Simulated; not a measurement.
Input and command of a calculation (plane waves; scalar-relativistic PAW potentials unless the input names others):

```yaml
crystal:
  lattice:
    - [1.4948401449, 0.8630463601, 5.1618523998]
    - [-1.4948401449, 0.8630463601, 5.1618523998]
    - [0.0, -1.7260927201, 5.1618523998]
  atoms:
    - { symbol: Ta, position: [0.7536860046, 0.7536860046, 0.7536860046] }
    - { symbol: Ta, position: [0.2463139954, 0.2463139954, 0.2463139954] }
    - { symbol: "N", position: [0.0, 0.0, 0.0] }
basis:
  ecutwfc: 500
kpoints:
  mp_grid: { grid: [18, 18, 18] }
hamiltonian:
  xc: r2scan
scf:
  occupations: { method: gaussian, width: 0.1 }
  mixing_beta: 400
  max_iter: 75
output:
  forces: true
  eigenvalues: true
  stress: true
```

```bash
dft run input.yaml --threads 1 --pin off --max-ram 2560MiB --backend cpu --events-out ev --progress --plain --runs-dir out
```

Problem. What will the program do with this input?

Solution. The program refuses it, because of a keyword of another program (scf.mixing_beta: not typed → 400). Without that key it is accepted.

Abridged log:
```
Error: YAML parse error: error: line 18 column 3: unknown field `mixing_beta`, expected one of max_iter, algorithm, n_extra_bands, self_checks, convergence, lower_state_search, omitted_lower_state_checks, lower_solution_reach, mixing, occupations, eigensolver, initial_density, exx
  --> <input>:18:3
   |
16 | scf:
17 |   occupations: { method: gaussian, width: 0.1 }
18 |   mixing_beta: 400
   |   ^ unknown field `mixing_beta`, expected one of max_iter, algorithm, n_extra_bands, self_checks, convergence, lower_state_search, omitted_lower_state_checks, lower_solution_reach, mixing, occupations, eigensolver, initial_density, exx
19 |   max_iter: 75
20 | output:
   |
```